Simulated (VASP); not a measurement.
# Si8H in VASP: a series of runs, part 3 of 3

VASP 6.6.1.

### 6 Work function, PBE

INCAR

```
PREC     = Accurate       # precision mode
ENCUT    = 520            # plane-wave cutoff, eV
EDIFF    = 1E-6           # SCF threshold, eV
ISMEAR   = 1              # smearing method
SIGMA    = 0.1            # smearing width, eV
LREAL    = False          # projectors in reciprocal space
LASPH    = True           # aspherical terms in the spheres
NELM     = 80             # most SCF steps
ALGO     = Normal         # electronic algorithm
ISIF     = 2              # what is computed and relaxed
LWAVE    = False          # write WAVECAR
LCHARG   = True           # write CHGCAR
GGA      = PE             # functional
LVHAR    = True         
LVACPOTAV= True         
KPAR     = 2
```

KPOINTS

```
Automatic mesh
0
Gamma
  10 10 1
```

POSCAR

```
Si8H                                    
1.0
    3.8668983000      0.0000000000      0.0000000000
   -1.9334491000      3.3488322000      0.0000000000
    0.0000000000      0.0000000000     30.4797357100
  Si              H             
     8     1
Direct
     0.0000000000000000    0.0000000000000000    0.3576167189374000
     0.6666669999999968    0.3333330000000032    0.3825777968816091
     0.6666669999999968    0.3333330000000032    0.4601685761205288
     0.3333330000000032    0.6666669999999968    0.4860594036192795
     0.3333330000000032    0.6666669999999968    0.5639614832920321
     0.0000000000000000    0.0000000000000000    0.5893795568590001
     0.0000000000000000    0.0000000000000000    0.6676792240403648
     0.6666669999999968    0.3333330000000032    0.6882087272074483
     1.0000000000000000    0.0000000000000000    0.3082724530423439
```

Potentials or basis: VASP PAW PBE potentials, release 64 (Si, H).

Run with:

```sh
> cat potpaw_PBE.64/Si/POTCAR potpaw_PBE.64/H/POTCAR > POTCAR
> mpirun -np 2 vasp_std > vasp.out
```

OUTCAR:

```text
PREC = Accurate
   ENCUT = 520
   EDIFF = 1E-6
   ISMEAR = 1
   LREAL = False
   LASPH = True
   NELM = 80
   ISIF = 2
   GGA = PE

 ion  position               nearest neighbor table
   1  0.000  0.000  0.358-   9 1.50   2 2.36   2 2.36   2 2.36
   2  0.667  0.333  0.383-   1 2.36   1 2.36   1 2.36   3 2.36
   3  0.667  0.333  0.460-   2 2.36   4 2.37   4 2.37   4 2.37
   4  0.333  0.667  0.486-   3 2.37   3 2.37   3 2.37   5 2.37
   5  0.333  0.667  0.564-   6 2.36   6 2.36   6 2.36   4 2.37
[... 543 lines left out ...]
  Total        0.6197751      0.6197751     -0.0351035      0.0000000      0.0000000      0.0000000
  in kB        2.5158072      2.5158073     -0.1424932      0.0000000      0.0000000      0.0000000
  external PRESSURE =       1.6297071 kB  Pullay stress =       0.0000000 kB

 VOLUME and BASIS-vectors are now :
 -----------------------------------------------------------------------------
  energy-cutoff  :      520.00
  volume of cell :      394.70
      direct lattice vectors                 reciprocal lattice vectors
     3.866898300  0.000000000  0.000000000     0.258605198  0.149305775  0.000000000
    -1.933449100  3.348832200  0.000000000     0.000000000  0.298611558  0.000000000
     0.000000000  0.000000000 30.479735710     0.000000000  0.000000000  0.032808683

 POSITION                                       TOTAL-FORCE (eV/Angst)
 -----------------------------------------------------------------------------------
      0.00000      0.00000     10.90006         0.000000      0.000000      0.000208
      1.93345      1.11628     11.66087        -0.000000      0.000000      0.003022
      1.93345      1.11628     14.02582         0.000000     -0.000000      0.001462
     -0.00000      2.23256     14.81496        -0.000000      0.000000     -0.006274
     -0.00000      2.23256     17.18940        -0.000000     -0.000000      0.003092
      0.00000      0.00000     17.96413        -0.000000      0.000000      0.001975
      0.00000      0.00000     20.35069         0.000000     -0.000000      0.000403
      1.93345      1.11628     20.97642        -0.000000      0.000000     -0.002736
      0.00000      0.00000      9.39606         0.000000      0.000000     -0.001153
 -----------------------------------------------------------------------------------
    total drift:                               -0.000068      0.000039      0.000046

  FREE ENERGIE OF THE ION-ELECTRON SYSTEM (eV)
  ---------------------------------------------------
  free  energy   TOTEN  =       -45.4196567277 eV

  energy  without entropy=      -45.4184901558  energy(sigma->0) =      -45.41926787
```

OSZICAR:

```text
N       E                     dE             d eps       ncg     rms          rms(c)
DAV:   1     0.165194066579E+03    0.16519E+03   -0.10779E+04   588   0.114E+03
DAV:   2    -0.315009405813E+02   -0.19670E+03   -0.19196E+03   855   0.195E+02
DAV:   3    -0.459234447377E+02   -0.14423E+02   -0.14228E+02   684   0.553E+01
[... 16 lines left out ...]
DAV:  20    -0.454196481011E+02   -0.11349E-04   -0.60126E-07   475   0.308E-03    0.306E-04
DAV:  21    -0.454196523543E+02   -0.42531E-05   -0.25200E-07   467   0.191E-03    0.252E-04
DAV:  22    -0.454196543261E+02   -0.19718E-05   -0.88823E-08   449   0.114E-03    0.158E-04
DAV:  23    -0.454196562080E+02   -0.18819E-05   -0.90502E-08   449   0.955E-04    0.114E-04
DAV:  24    -0.454196567277E+02   -0.51973E-06   -0.16213E-08   424   0.536E-04
   1 F= -.45419657E+02 E0= -.45419268E+02  d E =-.116657E-02
```

Wall time 96 s (2 MPI ranks of Intel Xeon Platinum 8488C (Sapphire Rapids), shared host); peak memory 0.53 GiB.

Results:

| Property | Result |
| --- | --- |
| Free energy | -45.4197 eV |
| Largest force | 0.006 eV/Å |
| Band gap on the k mesh | none (metal or under the smearing width) |

Forces on the atoms (eV/Å):
```
Si   0.000  0.000  0.000
Si   0.000  0.000  0.003
Si   0.000  0.000  0.001
Si   0.000  0.000 -0.006
Si   0.000  0.000  0.003
Si   0.000  0.000  0.002
Si   0.000  0.000  0.000
Si   0.000  0.000 -0.003
H    0.000  0.000 -0.001
```

Levels at points of the mesh, in eV from the Fermi level:
| k point | band 12 | band 13 | band 14 | band 15 | band 16 | band 17 | band 18 | band 19 | band 20 | band 21 |
| --- | --- | --- | --- | --- | --- | --- | --- | --- | --- | --- |
| (0.00, 0.00, 0.00) | -1.13 | -0.76 | -0.76 | -0.40 | -0.40 | 0.40 | 1.30 | 1.59 | 1.98 | 2.50 |
| (0.50, 0.00, 0.00) | -2.94 | -2.61 | -2.20 | -2.09 | -1.61 | -0.21 | 0.64 | 1.02 | 1.36 | 1.65 |

### 7 The runs side by side

```csv
level,k mesh,smearing,dipole correction,mesh quality,gap on the mesh (eV),largest force (eV/Å),work function (eV)
PBE,10 × 10 × 1,gaussian 0.05 eV,yes,not flagged,none,-,4.60
PBE+D3(BJ),10 × 10 × 1,methfessel-paxton 0.1 eV,yes,not flagged,none,0.09,4.60
PBE,15 × 15 × 1,methfessel-paxton 0.1 eV,yes,not flagged,none,0.01,4.59
PBE,3 × 3 × 1,methfessel-paxton 0.1 eV,yes,coarse,none,0.19,4.60
PBE,10 × 10 × 1,methfessel-paxton 0.1 eV,no,not flagged,none,0.01,-
```

Alike in all rows: task work function; potentials or basis VASP PAW PBE potentials, release 64 (Si, H); no spin polarisation; cell as given; cutoff (eV) 520.

Caveats: some runs use coarse meshes.

Total energies depend on the potentials used, so only differences within one code and one set of settings carry meaning.
